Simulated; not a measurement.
GaBi:

```
Ga Bi
1.0
     0.00000    2.99922    2.99922
     2.99922    0.00000    2.99922
     2.99922    2.99922    0.00000
Ga Bi
1 1
Direct
  0.00000 0.00000 0.00000
  0.50000 0.50000 0.50000
```

The cell was built by a generator and needn't be a form met in nature.

| Quantity | Value |
| --- | --- |
| Program | unnamed code |
| Task | relaxation of cell and atoms |
| Functional | PBEsol |
| Potentials or basis | built-in PAW |
| Cutoff | 420 eV (not typed: the program's choice for these potentials) |
| k mesh | 8 × 8 × 8 |
| Occupations | fermi-dirac, width 0.05 eV |
| Spin | no spin polarisation |

At the start: volume 26.98 Å³/atom.

Task: Where does the relaxation end?

Result: It ends after 5 steps and the volume is 25.48 Å³/atom (-5.5 %); space group Fm-3m (No. 225, to 0.05 Å).

Step by step:
```csv
step,energy change (eV),largest force (eV/Å),volume (Å³)
1,0.0000,0.0000,53.96
2,-0.0240,0.0000,49.81
3,-0.0286,0.0000,51.09
4,-0.0287,0.0000,50.97
5,-0.0281,0.0000,50.97
```

Final structure:
```
Ga Bi
1.0
     0.00000    2.94279    2.94279
     2.94279    0.00000    2.94279
     2.94279    2.94279    0.00000
Ga Bi
1 1
Direct
  0.00000 0.00000 0.00000
  0.50000 0.50000 0.50000
```

Caveat: the plane-wave basis is chosen anew once the cell has moved, so the energies of steps on either side of that aren't comparable; the PAW data sets come from PBE, with cores solved anew for the run's functional, which leaves a small shift of forces and pressure.

Run time: a run of the PBEsol cell relaxation behind this (2 atoms in its input) took 7.2 s (wall time) on 2 threads of Intel Xeon Platinum 8259CL (Skylake/Cascade Lake), with a peak memory of 0.42 GiB. Command: `dft run input.yaml --threads 2 --pin off --max-ram 5632MiB --backend cpu --events-out ev --progress --plain --runs-dir out`. The host was shared, so the time is rough. The program was a development build.
